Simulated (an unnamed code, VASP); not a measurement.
## One calculation of Al, two programs

File INCAR:

```
SYSTEM = Al
  PREC = Accurate
  ENCUT = 600
  EDIFF = 1E-6
  ISMEAR = 0
  SIGMA = 0.1
  LREAL = .FALSE.
  LASPH = .TRUE.
  NELM = 100
  ALGO = Normal
  ISIF = 3
  LWAVE = .FALSE.
  LCHARG = .FALSE.
  GGA = PE
  IBRION = 2
  NSW = 90
  EDIFFG = -0.04
```

KPOINTS

```
Automatic mesh
0
G
  6 6 6
  0 0 0
```

File POSCAR:

```
Al
1.0
    4.3158969100      0.0000000000      0.0000000000
   -2.1579484500      3.7376763600      0.0000000000
    0.0000000000      0.0000000000      2.4938236400
Al
2
Direct
    0.3333333300      0.6666666700      0.5000000000
    0.6666666700      0.3333333300      0.5000000000
```

Input for the unnamed code:

```yaml
crystal:
  lattice:
    - [4.31589691, 0.0, 0.0]
    - [-2.15794845, 3.73767636, 0.0]
    - [0.0, 0.0, 2.49382364]
  atoms:
    - { symbol: Al, position: [0.33333333, 0.66666667, 0.5] }
    - { symbol: Al, position: [0.66666667, 0.33333333, 0.5] }
basis:
  ecutwfc: 420
kpoints:
  mp_grid: { grid: [6, 6, 6] }
hamiltonian:
  xc: pbe
scf:
  occupations: { method: gaussian, width: 0.1 }
  lower_state_search: "off"
output:
  forces: true
  stress: true
  eigenvalues: true
relax:
  adjacent_minimum: "off"
  f_tol: 0.04
  max_steps: 70
  cell: { stress_tol: 0.4 }
```

Alike in both runs: task relaxation of cell and atoms; functional PBE; k mesh 6 × 6 × 6; occupations gaussian, width 0.1 eV; no spin polarisation.

```csv
,VASP,unnamed code
version,VASP 6.6.1,unnamed code
potentials or method,"VASP PAW PBE potentials, release 64 (Al)","scalar-relativistic, plane waves, PAW"
plane-wave cutoff (eV),600,420
valence electrons in the cell,6,6
```

|  | VASP | unnamed code | unnamed code less VASP |
| --- | --- | --- | --- |
| gap on the k mesh at the Fermi level, each at its own relaxed structure (eV) | none | none | - |
| relaxed volume (Å³/atom) | 24.55 | 24.50 | -0.048 |
| relaxed cell length with the largest relative difference (Å) | 2.678 | 2.668 | -0.0096 |
| energy change over the relaxation (meV/atom) | -158 | -158 | -0.3 |

A gap of «none» marks a metal or a gap that the smearing closes.

Caveats: the k mesh is coarse (spacing up to 0.42 Å⁻¹), so the values aren't converged; the volume moved by over 15 % (VASP).

Cost of the runs:

|  | unnamed code | VASP |
| --- | --- | --- |
| wall time | 3.7 s | not given |
| run on | 1 thread | 1 core |
| processor | Arm Neoverse V2 | Intel Xeon Platinum 8259CL (Skylake/Cascade Lake) |
| launch command | `dft run input.yaml --threads 1 --pin off --max-ram 2048MiB --backend cpu --events-out ev --progress --plain --runs-dir out` | `mpirun -np 1 vasp_std > vasp.out` |

Each run was timed once on a host shared with other jobs, which can slow it. The unnamed code's time covers its whole relaxation, of 5 steps. The unnamed code was a development build. These times show the scale of the cost.
